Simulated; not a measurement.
## BaPb (CsCl-type structure)

Computed with an electronic-structure code (plane waves, PAW, 500 eV cutoff): r²SCAN, scalar-relativistic, no spin polarisation, Γ-centred 8×8×8 mesh, 0.05 eV Gaussian smearing. The datasets are the program's generated set soft_2.

Space group Pm-3m (No. 221). a = 4.296 Å, b = 4.296 Å, c = 4.296 Å, α = 90.00°, β = 90.00°, γ = 90.00°
```
atom  site  symmetry       x       y       z
  Ba    1a      m-3m  0.0000  0.0000  0.0000
  Pb    1b      m-3m  0.5000  0.5000  0.5000
```

The start was a prototype's sites filled with these elements, not a measured cell.

The cell above was scaled in volume, its shape and atoms being fixed by the lattice's symmetry. Energies are counted from the cell above.

Cell and atoms are those of this level's equilibrium.

```json
{"V (Å³/atom)": "38.061", "ΔE (meV/atom)": "5.96", "P from the stress (GPa)": "1.25"}
{"V (Å³/atom)": "38.854", "ΔE (meV/atom)": "1.43", "P from the stress (GPa)": "0.59"}
{"V (Å³/atom)": "39.647", "ΔE (meV/atom)": "0.00", "P from the stress (GPa)": "0.00"}
{"V (Å³/atom)": "40.440", "ΔE (meV/atom)": "1.35", "P from the stress (GPa)": "-0.53"}
{"V (Å³/atom)": "41.233", "ΔE (meV/atom)": "5.20", "P from the stress (GPa)": "-1.01"}
{"V (Å³/atom)": "42.422", "ΔE (meV/atom)": "15.10", "P from the stress (GPa)": "-1.63"}
```

**Question.** Do the energies and the pressures agree? Compare −ΔE/ΔV between neighbouring points (1 meV/Å³ = 0.1602 GPa) with the mean of their pressures.

**Answer.** 
```tsv
interval (Å³/atom)	−ΔE/ΔV (GPa)	mean P (GPa)
38.06 to 38.85	0.9	0.9
38.85 to 39.65	0.3	0.3
39.65 to 40.44	-0.3	-0.3
40.44 to 41.23	-0.8	-0.8
41.23 to 42.42	-1.3	-1.3
```
They differ by 0.02 GPa at most.

**Question.** What do the two routes give for V0, B0 and B0′?

**Answer.** A third-order Birch–Murnaghan fit of the energies: V0 = 39.64 Å³/atom, B0 = 28 GPa, B0′ = 4.4. A polynomial of P in ln V, with B = −dP/d ln V at P = 0: V0 = 39.65 Å³/atom, B0 = 28 GPa, B0′ = 4.3.

B0·V0 = 28.1 GPa × 39.64 Å³ = 6.95 eV/atom sets the scale: near the minimum ΔE ≈ ½ B0 V0 x², with x = V/V0 − 1, and a pressure of 0.28 GPa squeezes the volume by about 1 %. At the ends of the curve: x = −4.0 % predicts 5.5 meV/atom and the run gives 6.0; x = +7.0 % predicts 17.1 meV/atom and the run gives 15.1. The curve is steeper than the parabola on the compressed side and flatter on the expanded side: the bulk modulus rises with pressure.

Spin–orbit coupling, which matters for such heavy elements, is left out. The run is a metal.

Timing: 6 of the runs behind this (r2SCAN single point; inputs of 2 atoms) needed 2.9 to 15 s of wall time each (median 3.3 s), on 2 threads of Arm Neoverse V2. Launch command: `dft run input.yaml --threads 2 --pin off --max-ram 2662MiB --backend cpu --events-out ev --progress --plain --runs-dir out`. The hosts were shared, and the program was a development build.
